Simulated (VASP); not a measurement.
Set up this calculation in VASP 6.6.1, as the native input.

```yaml
Task: relaxation of cell and atoms
Functional: LDA
Potentials_or_basis: VASP PAW PBE potentials, release 64 (Sm, O)
Cutoff: 600 eV
k_mesh: 7 × 7 × 7
Occupations: fermi-dirac, width 0.05 eV
Spin: collinear spin, ferromagnetic start, spin-orbit coupling
Starting_moments: "[[5.0, 0.0, 0.0], [0.0, 0.0, 0.0]] μB"
Further_INCAR_settings: ALGO = Normal; EDIFF = 1e-06; IBRION = 2; EDIFFG = -0.02; NSW = 40; ISIF = 3
```

The structure of SmO lies in POSCAR:

```
SmO
1.0
    3.0798380500      0.0000000000      0.0000000000
    0.0000000000      3.0798380500      0.0000000000
    0.0000000000      0.0000000000      3.0798380500
Sm O
1 1
Direct
    0.0000000000      0.0000000000      0.0000000000
    0.5000000000      0.5000000000      0.5000000000
```

The cell comes from a database or a generator and needn't be the stable form of this composition.

One way to write it, as run:

INCAR

```
PREC = Accurate
ENCUT = 600
EDIFF = 1E-6
ISMEAR = -1
SIGMA = 0.05
LREAL = False
LASPH = True
NELM = 120
ALGO = Normal
ISIF = 3
LWAVE = False
LCHARG = False
LNONCOLLINEAR = True
MAGMOM = 5 0 0 0 0 0
LORBIT = 11
LSORBIT = True
GGA_COMPAT = False
LORBMOM = True
LMAXMIX = 6
GGA = CA
IBRION = 2
NSW = 40
EDIFFG = -0.02
```

KPOINTS

```
Automatic mesh
0
Gamma
  7 7 7
```

Potentials or basis: VASP PAW PBE potentials, release 64 (Sm, O).

The run is started by

```console
$ cat potpaw_PBE.64/Sm/POTCAR potpaw_PBE.64/O/POTCAR > POTCAR
$ mpirun -np 1 vasp_ncl > vasp.out
```

It gave:

| Quantity | Value |
| --- | --- |
| Relaxed volume | 13.21 Å³/atom |
| Relaxed cell | a = 2.974 Å, b = 2.981 Å, c = 2.981 Å, α = 90.00°, β = 90.00°, γ = 90.00° |
| Space group after relaxing (to 0.05 Å) | Pm-3m (No. 221) |
| Energy gained by relaxing | 55.0 meV/atom |
| Ionic steps | 3 |
| Pressure after relaxing | -0.2 GPa |
| Net moment | 5.83 μB per cell |
| Valence electrons inside the program's atomic spheres | Sm 13.84; O 4.95 |

Caveat: the magnetic or orbital state may not be the lowest; the PAW data sets were made with another functional, which shifts forces and pressure a little; without U or exact exchange the f levels are misplaced, which can close gaps and shift moments and volumes.

It took 10 min on 1 thread of Intel(R) Xeon(R) 6975P-C (Granite Rapids), with other jobs on the host, peak memory 0.31 GiB.
